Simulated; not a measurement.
Computed with DFT PBE, scalar-relativistic, plane waves, PAW. All cells share a 420 eV cutoff and Γ-centred k meshes spaced at most about 0.3 Å⁻¹ (about 0.25 or finer for metals, 2π included). No spin polarisation.

All energies are static (0 K, no zero-point motion).

Two relaxed structures of Ta4Br:

A.

```
Ta Br
1.0
     4.68292    0.00000    0.00000
     0.00000    4.68292    0.00000
     0.00000    0.00000    4.68292
Ta Br
4 1
Cartesian
  0.0000 2.3415 2.3415
  2.3415 2.3415 0.0000
  2.3415 0.0000 2.3415
  0.0000 0.0000 0.0000
  2.3415 2.3415 2.3415
```

B.

```
Ta Br
1.0
    -2.50882    2.50882    3.88936
     2.50882   -2.50882    3.88936
     2.50882    2.50882   -3.88936
Ta Br
4 1
Direct
  0.68422 0.68422 0.00000
  0.50000 0.00000 0.50000
  0.00000 0.50000 0.50000
  0.31578 0.31578 0.00000
  0.00000 0.00000 0.00000
```

Problem. Which form is favoured at zero pressure, and by what margin per atom?

Solution. B is lower, by 0.62 eV/atom. A has space group Pm-3m (No. 221), 20.5 Å³/atom and no gap on its mesh; B has space group I4/mmm (No. 139), 19.6 Å³/atom and no gap. Counting Ta atoms around Br (those within 1.25 times the shortest such distance or 1.15 times the sum of covalent radii), A and B both have Br 6. The denser one is the lower, and pressure would at first widen the difference. Even the lower one lies +0.85 eV/atom against the reference forms of the elements (uncorrected), so neither is stable at this level. Both come from invented guesses. The lowest form computed isn't among them: it has space group I4/m (No. 87), 18.5 Å³/atom and lies 0.30 eV/atom below the best shown.

These runs have no spin–orbit coupling, which can matter for Ta. A magnetic state wasn't ruled out in cells without spin, among them Pm-3m, I4/mmm. Cells relaxed within their symmetry can be saddle points. Some candidate types were left out of the draw beforehand, so a known form may be missing.
